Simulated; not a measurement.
**RaS (Fm-3m, relaxed from a CuPt start): response to moved atoms and strain**

How does RaS (Fm-3m, relaxed from a CuPt start) push back when it is distorted? Each run changes the relaxed cell in one way. The cell was built by placing the elements on the sites of a structure type; the runs don't test whether it is the stable form.

Computed with an electronic-structure code (DFT r²SCAN, scalar-relativistic, plane waves, PAW, unless a step's input says otherwise).

### 1 Starting point

It takes space group Fm-3m (No. 225, cubic). The conventional cell has a = 6.619 Å, b = 6.619 Å, c = 6.619 Å, α = 90.00°, β = 90.00°, γ = 90.00°. Ra (site symmetry m-3m) is surrounded by 6 S at 3.31 Å. S (site symmetry m-3m) is surrounded by 6 Ra at 3.31 Å.

Structure file:

```cif
data_structure
_symmetry_space_group_name_H-M 'P 1'
_symmetry_Int_Tables_number 1
_cell_length_a 4.6834
_cell_length_b 4.6834
_cell_length_c 4.6834
_cell_angle_alpha 59.920
_cell_angle_beta 59.920
_cell_angle_gamma 59.920
_cell_volume 72.51
loop_
_atom_site_label
_atom_site_type_symbol
_atom_site_fract_x
_atom_site_fract_y
_atom_site_fract_z
_atom_site_occupancy
Ra1 Ra 0.50000 0.50000 0.50000 1
S1 S 0.00000 0.00000 0.00000 1
```

An earlier run at r²SCAN left this cell at 36.254 Å³/atom and 0.06 GPa (6×6×6 mesh).

The changes: atom 2 (S) moved 0.05 Å along y; strain e2 = +0.01, atoms carried along; all atoms moved at random (σ = 0.1 Å), cell strained at random (1 %).

### 2 Atom 2 (S) moved 0.05 Å along y

Contents of input.yaml:

```yaml
crystal:
  lattice:
    - [2.3388836415, 1.3503551, 3.8262778244]
    - [-2.3388836415, 1.3503551, 3.8262778244]
    - [0.0, -2.7007102001, 3.8262778244]
  atoms:
    - { symbol: Ra, position: [0.5, 0.5, 0.5] }
    - { symbol: S, position: [0.0061712162, 0.0061712162, -0.0123424325] }
basis:
  ecutwfc: 600
  ecutrho_ratio: 5
kpoints:
  mp_grid: { grid: [6, 6, 6] }
hamiltonian:
  xc: r2scan
scf:
  occupations: { method: gaussian, width: 0.05 }
output:
  forces: true
  stress: true
  eigenvalues: true
  write_density: true
  write_potential: true
  elf: true
  volumetric_format: npy
```

On the command line:

```bash
> dft run input.yaml --threads 2 --pin off --max-ram 3072MiB --backend cpu --events-out ev --progress --plain --runs-dir out
```

What it wrote, cut to the lines that bear on the results:

```text
Warning: RAYON_NUM_THREADS=2 ignored (pool sized by the plan → 2); use --threads N
[...]
Pseudopotentials: kind: paw
Pseudopotential: Ra, paw, valence charge 20, recommended cutoff 540 eV (normal), Ra.paw
Pseudopotential: S, paw, valence charge 6, recommended cutoff 500 eV (meta_gga), S.paw
Functional definition: r2SCAN
[...]
Crystal: 2 atoms, lattice volume = 72.508 Å³
Basis set: ecut = 600 eV, 2421 PW (Γ), exchange–correlation on 180×180×180 points (64 copies of the dense FFT grid, shifted against one another)
Bands: 17, of which v1, the nominal top of the filled ones, is band 13 counted from 1 (12 counted from 0)
Symmetry: 2 space group operations
Space group: Cm (ITA 8), of the structure as read, at distance tolerance 4.2e-5 Å
k-points: 68 of 216 (time reversal used)
[...]
SCF iter   1: F=—  HF=-16277.748295 eV  |F-HF|=—  |Δ(HF+E_count)|=         —  Δρ=2.30e-2  dr2=5.79e-1  dr2_τ=3.43e-3  ethr=2.21e-3  ⟨swp⟩=1.0  Hψ=9248  notcnv=0
[...]
SCF iter   7: F=-16277.781285 eV  HF=-16277.781285 eV  |F-HF|=4.15e-9  |Δ(HF+E_count)|=   2.67e-8  Δρ=8.17e-6  dr2=3.00e-8  dr2_τ=1.64e-9  ethr=3.85e-10  ⟨swp⟩=11.9  Hψ=10413  notcnv=0
[...]
SCF converged after 7 iterations
Free energy (F): -16277.781285 eV
[...]
E sigma→0 (E₀):  -16277.781285 eV
Fermi energy:    8.051451 eV
[...]
--- Forces (eV/Å), atoms counted from 1 ---
  atom   1  Ra     0.00000000     0.09263085     0.00027704
  atom   2  S      0.00000000    -0.09255787    -0.00027725
[...]
--- Stress (GPa, compression-positive) ---
        0.083241      -0.000000      -0.000000
       -0.000000       0.103654       0.025691
       -0.000000       0.025691       0.042593
  P = ⅓ Tr σ = 0.0765 GPa (0.765 kbar)
--- Band table (eV; the first three rows and the last of 68) ---
  k-point 0: bands = ["-56.4349", "-56.4347", "-56.4345", "-56.4258", "-56.4257", "-21.9645", "-3.9612", "-3.1739", "-3.1731", "-3.1693", "6.6436", "6.6468", "6.6468", "10.1256", "11.3512", "11.3691", "11.3724"]
[...]
```

It took 24 s on 2 threads of Arm Neoverse V1, shared host; peak memory 0.81 GiB.

Read off: volume 36.254 Å³/atom, pressure 0.08 GPa, gap on the mesh 2.78 eV.

Forces on the atoms, as numbers:

| atom | x (eV/Å) | y (eV/Å) | z (eV/Å) |
| --- | --- | --- | --- |
| Ra1 | 0.000 | 0.093 | 0.000 |
| S2 | 0.000 | -0.093 | 0.000 |

The maps below are laid out on this run's own conventional cell (a, b, c = 8.102, 4.678, 4.683 Å).

Density in a lattice plane of the grid's cell (edges 8.10 and 4.68 Å, at 0.000 of the third edge), which holds Ra and S.

Ten even steps from ' ' (-0.07 e/Å³) to '@' (41.69 e/Å³):
```
                                                
                                                
                                                
                                                
                      ..::....                  
                      ::@@::                    
                    ....::..                    
                                                
                                                
                                                
                                                
                                                
```
Columns run along the first of these edges and rows up along the second, over one cell in 24 and 12 even steps from the bottom left corner. Atoms in the plane (fractional): Ra at (0.50, 0.50), S at (0.01, 0.00).

ELF in the same plane.

Ten even steps from '0' (0.00) to '9' (0.86):
```
389972000000001220048983
999740000000257762149999
986300000015888873149999
641000000278756783148998
100000002785003772036763
000232016850005861023210
035764127730058720000000
689985137765787200000003
999995137888851000000258
999995126775200000002689
527995101210000000016899
028984000000000000038994
```
Columns run along the first of these edges and rows up along the second, over one cell in 24 and 12 even steps from the bottom left corner. Atoms in the plane (fractional): Ra at (0.50, 0.50), S at (0.01, 0.00).

Both are smooth fields of the valence electrons: close to the nuclei they are not physical.

Maxima of ELF outside the ion cores: 0.87 in the shell around S, 0.9 Å from S.

### 3 Strain e2 = +0.01, atoms carried along

Contents of input.yaml:

```yaml
crystal:
  lattice:
    - [2.3388836415, 1.363858651, 3.8262778244]
    - [-2.3388836415, 1.363858651, 3.8262778244]
    - [0.0, -2.7277173021, 3.8262778244]
  atoms:
    - { symbol: Ra, position: [0.5, 0.5, 0.5] }
    - { symbol: S, position: [0.0, 0.0, 0.0] }
basis:
  ecutwfc: 600
  ecutrho_ratio: 5
kpoints:
  mp_grid: { grid: [6, 6, 6] }
hamiltonian:
  xc: r2scan
scf:
  occupations: { method: gaussian, width: 0.05 }
output:
  forces: true
  stress: true
  eigenvalues: true
```

On the command line:

```bash
> dft run input.yaml --threads 2 --pin off --max-ram 3072MiB --backend cpu --events-out ev --progress --plain --runs-dir out
```

What it wrote, cut to the lines that bear on the results:

```text
Warning: RAYON_NUM_THREADS=2 ignored (pool sized by the plan → 2); use --threads N
[...]
Pseudopotentials: kind: paw
Pseudopotential: Ra, paw, valence charge 20, recommended cutoff 540 eV (normal), Ra.paw
Pseudopotential: S, paw, valence charge 6, recommended cutoff 500 eV (meta_gga), S.paw
Functional definition: r2SCAN
[...]
Crystal: 2 atoms, lattice volume = 73.233 Å³
Basis set: ecut = 600 eV, 2431 PW (Γ), exchange–correlation on 180×180×180 points (64 copies of the dense FFT grid, shifted against one another)
Bands: 17, of which v1, the nominal top of the filled ones, is band 13 counted from 1 (12 counted from 0)
Symmetry: 4 space group operations
Space group: C2/m (ITA 12), of the structure as read, at distance tolerance 4.2e-5 Å
k-points: 68 of 216
[...]
SCF iter   1: F=—  HF=-16277.750531 eV  |F-HF|=—  |Δ(HF+E_count)|=         —  Δρ=2.29e-2  dr2=5.78e-1  dr2_τ=3.28e-3  ethr=2.21e-3  ⟨swp⟩=1.0  Hψ=9178  notcnv=0
[...]
SCF iter   7: F=-16277.782383 eV  HF=-16277.782383 eV  |F-HF|=4.48e-9  |Δ(HF+E_count)|=   4.08e-8  Δρ=2.58e-6  dr2=5.99e-9  dr2_τ=3.63e-10  ethr=3.85e-10  ⟨swp⟩=7.1  Hψ=6725  notcnv=0
[...]
SCF converged after 7 iterations
Free energy (F): -16277.782383 eV
[...]
E sigma→0 (E₀):  -16277.782383 eV
Fermi energy:    7.952648 eV
[...]
--- Forces (eV/Å), atoms counted from 1 ---
  atom   1  Ra     0.00000000     0.00000000     0.00000000
  atom   2  S      0.00000000     0.00000000     0.00000000
[...]
--- Stress (GPa, compression-positive) ---
       -0.150101       0.000000       0.000000
        0.000000      -0.606617      -0.087071
        0.000000      -0.087071      -0.273420
  P = ⅓ Tr σ = -0.3434 GPa (-3.434 kbar)
--- Band table (eV; the first three rows and the last of 68) ---
  k-point 0: bands = ["-56.5815", "-56.5811", "-56.5798", "-56.5727", "-56.5711", "-22.1039", "-4.0455", "-3.3131", "-3.3110", "-3.3110", "6.5326", "6.5514", "6.5565", "9.9763", "11.2040", "11.2718", "11.2838"]
[...]
```

Run time: 12 s. Hardware: 2 threads of Arm Neoverse V1, shared host; peak memory 0.93 GiB.

In short: volume 36.616 Å³/atom, pressure -0.34 GPa, gap on the mesh 2.79 eV.

### 4 All atoms moved at random (σ = 0.1 Å), cell strained at random (1 %)

Contents of input.yaml:

```yaml
crystal:
  lattice:
    - [2.3404198148, 1.3174979127, 3.8266451763]
    - [-2.3450267563, 1.363302977, 3.81329591]
    - [0.0373648785, -2.76352829, 3.8491663758]
  atoms:
    - { symbol: Ra, position: [0.5234802947, 0.5007873419, 0.507626489] }
    - { symbol: S, position: [-0.0234802947, -0.0007873419, -0.007626489] }
basis:
  ecutwfc: 600
  ecutrho_ratio: 5
kpoints:
  mp_grid: { grid: [6, 6, 6] }
hamiltonian:
  xc: r2scan
scf:
  occupations: { method: gaussian, width: 0.05 }
output:
  forces: true
  stress: true
  eigenvalues: true
```

On the command line:

```bash
> dft run input.yaml --threads 2 --pin off --max-ram 3072MiB --backend cpu --events-out ev --progress --plain --runs-dir out
```

What it wrote, cut to the lines that bear on the results:

```text
Warning: RAYON_NUM_THREADS=2 ignored (pool sized by the plan → 2); use --threads N
[...]
Pseudopotentials: kind: paw
Pseudopotential: Ra, paw, valence charge 20, recommended cutoff 540 eV (normal), Ra.paw
Pseudopotential: S, paw, valence charge 6, recommended cutoff 500 eV (meta_gga), S.paw
Functional definition: r2SCAN
[...]
Crystal: 2 atoms, lattice volume = 73.629 Å³
Basis set: ecut = 600 eV, 2469 PW (Γ), exchange–correlation on 180×180×180 points (64 copies of the dense FFT grid, shifted against one another)
Bands: 17, of which v1, the nominal top of the filled ones, is band 13 counted from 1 (12 counted from 0)
Symmetry: 1 space group operations
Space group: P1 (ITA 1), of the structure as read, at distance tolerance 4.2e-5 Å
k-points: 112 of 216 (time reversal used)
[...]
SCF iter   1: F=—  HF=-16277.696836 eV  |F-HF|=—  |Δ(HF+E_count)|=         —  Δρ=2.31e-2  dr2=6.07e-1  dr2_τ=3.90e-3  ethr=2.32e-3  ⟨swp⟩=1.0  Hψ=15269  notcnv=0
[...]
SCF iter   7: F=-16277.719589 eV  HF=-16277.719589 eV  |F-HF|=2.34e-8  |Δ(HF+E_count)|=   2.46e-7  Δρ=1.00e-5  dr2=3.59e-8  dr2_τ=3.08e-9  ethr=3.85e-10  ⟨swp⟩=8.2  Hψ=12036  notcnv=0
[...]
SCF converged after 7 iterations
Free energy (F): -16277.719589 eV
[...]
E sigma→0 (E₀):  -16277.719589 eV
Fermi energy:    7.949960 eV
[...]
--- Forces (eV/Å), atoms counted from 1 ---
  atom   1  Ra    -0.15889562    -0.06385733    -0.42147204
  atom   2  S      0.15890992     0.06386243     0.42149445
[...]
--- Stress (GPa, compression-positive) ---
        0.099705       0.002426       0.143287
        0.002426      -0.003736       0.322978
        0.143287       0.322978      -0.122624
  P = ⅓ Tr σ = -0.0089 GPa (-0.089 kbar)
--- Band table (eV; the first three rows and the last of 112) ---
  k-point 0: bands = ["-56.6352", "-56.6341", "-56.6292", "-56.6248", "-56.6215", "-22.1588", "-4.2033", "-3.3853", "-3.3711", "-3.2889", "6.3854", "6.4215", "6.4289", "9.8648", "11.0791", "11.3518", "11.4220"]
[...]
```

Run time: 28 s. Hardware: 2 threads of Arm Neoverse V1, shared host; peak memory 0.86 GiB.

Read off: volume 36.815 Å³/atom, pressure -0.01 GPa, mesh gap 2.93 eV.

Forces on the atoms, as numbers:

| atom | x (eV/Å) | y (eV/Å) | z (eV/Å) |
| --- | --- | --- | --- |
| Ra1 | -0.159 | -0.064 | -0.421 |
| S2 | 0.159 | 0.064 | 0.421 |

### 5 The distortions side by side

| change | change of free energy (meV/atom) | largest force (eV/Å) | largest change of stress (GPa) |
| --- | --- | --- | --- |
| atom 2 (S) moved 0.05 Å along y | 1.16 | 0.093 | 0.03 |
| strain e2 = +0.01, atoms carried along | 0.61 | 0.000 | 0.68 |
| all atoms moved at random (σ = 0.1 Å), cell strained at random (1 %) | 32.00 | 0.455 | 0.32 |

Moving atom 2 by 0.05 Å meets a restoring force of 0.093 eV/Å along the move, a force constant of about 1.9 eV/Å². The strain e2 = +0.01 changes that stress component by -0.68 GPa (compression positive), a ratio of 68 GPa; that is a secant over a finite strain with the atoms carried along, not the elastic constant. No change lowers the energy by more than 0.5 meV/atom; other distortions weren't tried. Spin–orbit coupling is left out, though the cell holds Ra; in elements this heavy it can shift levels and gaps by tenths of an eV.

The gaps are Kohn-Sham values of a semilocal functional, not quasiparticle or optical gaps. Such gaps usually fall short of the measured ones.
